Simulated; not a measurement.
Suppose ZnF₂ takes space group P4_2/mmc (No. 131), with Zn on 2d and 2e; F on 8o. A trial structure of ZnF₂ was built thus: 4-connected net, bridging atoms on its edges.

These are results of an electronic-structure code, DFT PBE, scalar-relativistic, plane waves, PAW, not measurements. Cutoff 420 eV, Γ-centred mesh, Gaussian smearing, no spin polarisation.

Energies over the elements count from the elements' standard structures at the same level (F₂ as a molecule), with no fitted energy shifts.

Problem. Give the relaxed lattice parameters and positions.

Solution.

Space group P4_2/mmc (No. 131). a = 5.917 Å, b = 5.917 Å, c = 9.757 Å, α = 90.00°, β = 90.00°, γ = 90.00°
```
atom  site  symmetry       x       y       z
  Zn    2d      mmm.  0.5000  0.0000  0.0000
  Zn    2e      -4m2  0.0000  0.0000  0.2500
   F    8o       .m.  0.2703  0.0000  0.1413
```

Zn on a site of symmetry mmm is surrounded by 4 F at 1.94 Å; Zn on a site of symmetry -4m2 is surrounded by 4 F at 1.92 Å; F has 2 Zn at 1.92–1.94 Å. Another local minimum with the same sites may exist.

Problem. And its energy and gap?

Solution. The energy over the elements is −2.115 eV/atom and the gap on the 4×4×4 mesh of the 12-atom cell is 3.47 eV. A negative formation energy is needed for stability but isn't enough: competing phases decide.

The last run used Gaussian smearing of 0.02 eV. Kohn–Sham gaps at this level usually fall short of measured ones. A structure relaxed within its symmetry needn't be a true minimum.

Wall-clock times with 12 atoms in the input, where recorded: PBE single point, 8.9 s; PBE cell relaxation (2 runs), 2.1 to 3.1 min each. They ran on one thread of Arm Neoverse V2. Launch command: `dft run input.yaml --threads 1 --pin off --max-ram 2560MiB --backend cpu --events-out ev --progress --plain --runs-dir out`. Each time covers all that its run computed. The hosts were shared with other jobs. The program was a development build.
